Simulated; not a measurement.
# Ta₅Si₃ at a changed volume: Coordination and ¹⁸¹Ta quadrupole coupling

Cell: a structure deposited in the COD, relaxed with PBE at fixed cell and then changed (volume scaled by 0.96, ions relaxed).

```cif
data_Ta5Si3
_symmetry_space_group_name_H-M 'I4/mcm'
_symmetry_Int_Tables_number 140
_cell_length_a 6.4289
_cell_length_b 6.4289
_cell_length_c 11.7125
_cell_angle_alpha 90.000
_cell_angle_beta 90.000
_cell_angle_gamma 90.000
loop_
_atom_site_label
_atom_site_type_symbol
_atom_site_symmetry_multiplicity
_atom_site_Wyckoff_symbol
_atom_site_fract_x
_atom_site_fract_y
_atom_site_fract_z
Ta1 Ta 16 l 0.1646 0.6646 0.1506
Ta9 Ta 4 c 0.0000 0.0000 0.0000
Si11 Si 4 a 0.0000 0.0000 0.2500
Si13 Si 8 h 0.8700 0.3700 0.5000
```

One atom of each set is listed; the run and its k-mesh use a cell of 16 atoms with edges of 7.41, 7.41, 7.41 Å.

Method: Kohn–Sham DFT, PBE, plane waves and PAW, scalar-relativistic, 420 eV cutoff, Γ-centred 8×8×8 k-points, Fermi–Dirac smearing 0.05 eV.

Q(¹⁸¹Ta) = 3170 mb.

Q: Rank these Ta sites by |C_Q|, smallest first.
A. Ta1: 5 Si at 2.57–2.67 Å, 6 Ta at 2.80–3.15 Å; also 5 Ta at 3.40–3.53 Å
B. Ta9: 6 Si at 2.52–2.93 Å, 8 Ta at 2.98 Å

A: A (702 MHz, η = 0.79), B (1000 MHz, η = 0.00).

An axis of threefold or higher order runs through Ta9, so V_zz lies along it and η is zero.

With no gap above 0.1 eV, as in a metal, the gradients converge slowly in k; expect changes of a tenth or more on a denser mesh. Without spin–orbit coupling the gradients at and beside Ta can be off by some per cent, at some sites by more. With these PAW files V_zz is typically within 2 to 3 % of all-electron values, but misses above 10 % occur on Ta. At this changed cell the PBE pressure is 14 GPa.

The run behind this (16 atoms in its input) needed 47 s on 4 threads of Intel Xeon Platinum 8488C (Sapphire Rapids), with a peak memory of 1.7 GiB. Command: `dft run input.yaml --threads 4 --pin off --max-ram 8192MiB --backend cpu --events-out ev --progress --plain --runs-dir out`. The host was shared, so the time is rough. The program was a development build.
